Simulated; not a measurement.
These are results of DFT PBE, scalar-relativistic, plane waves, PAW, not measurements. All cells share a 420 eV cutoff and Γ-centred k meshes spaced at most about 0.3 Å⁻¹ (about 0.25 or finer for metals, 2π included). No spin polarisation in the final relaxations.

Temperature and zero-point effects are left out.

Compare these two cells of Cu3Ni, each relaxed at this level.

A.

```
CELL_PARAMETERS angstrom
2.53200 0.00000 0.00000
-1.26600 2.19277 0.00000
0.00000 0.00000 8.38179
ATOMIC_POSITIONS crystal
Cu 0.33333 0.66667 0.74658
Cu 0.33333 0.66667 0.25342
Cu 0.66667 0.33333 0.00000
Ni 0.66667 0.33333 0.50000
```

B.

```
CELL_PARAMETERS angstrom
2.55222 0.00000 0.00000
0.00000 3.56639 0.00000
0.00000 0.00000 5.10706
ATOMIC_POSITIONS crystal
Cu 0.00000 0.00000 0.24618
Cu 0.50000 0.50000 0.50000
Cu 0.00000 0.00000 0.75382
Ni 0.50000 0.50000 0.00000
```

Question: Which is lower in energy, and by how much?

Answer: They are level within the accuracy (2 meV/atom apart, with B the lower in these runs). A has Cu and Ni ordered on hcp sites, space group P-6m2 (No. 187), 11.6 Å³/atom and no gap on its mesh; B has Cu and Ni ordered on fcc sites, space group Pmmm (No. 47), 11.6 Å³/atom and no gap. Counting all near atoms (those within 1.25 times the shortest distance at each site), A and B both have Cu 12, Ni 12. Both come from invented guesses.

For metals, differences of a few meV/atom aren't resolved. Trial moments died out on the coarse mesh in P-6m2 and Pmmm; another magnetic start might hold. Cells relaxed within their symmetry can be saddle points.

Wall times with 4 atoms in the input, where recorded: PBE single point (2 runs), 50 to 64 s each; PBE cell relaxation (2 runs), 7.3 to 12 min each. They ran on one thread of Intel Xeon at 2.5 GHz (Skylake/Cascade Lake). Launch command: `dft run input.yaml --threads 1 --pin off --max-ram 2560MiB --backend cpu --events-out ev --progress --plain --runs-dir out`. Each time covers all that its run computed. The hosts were shared, so the times are rough. The program was a development build.
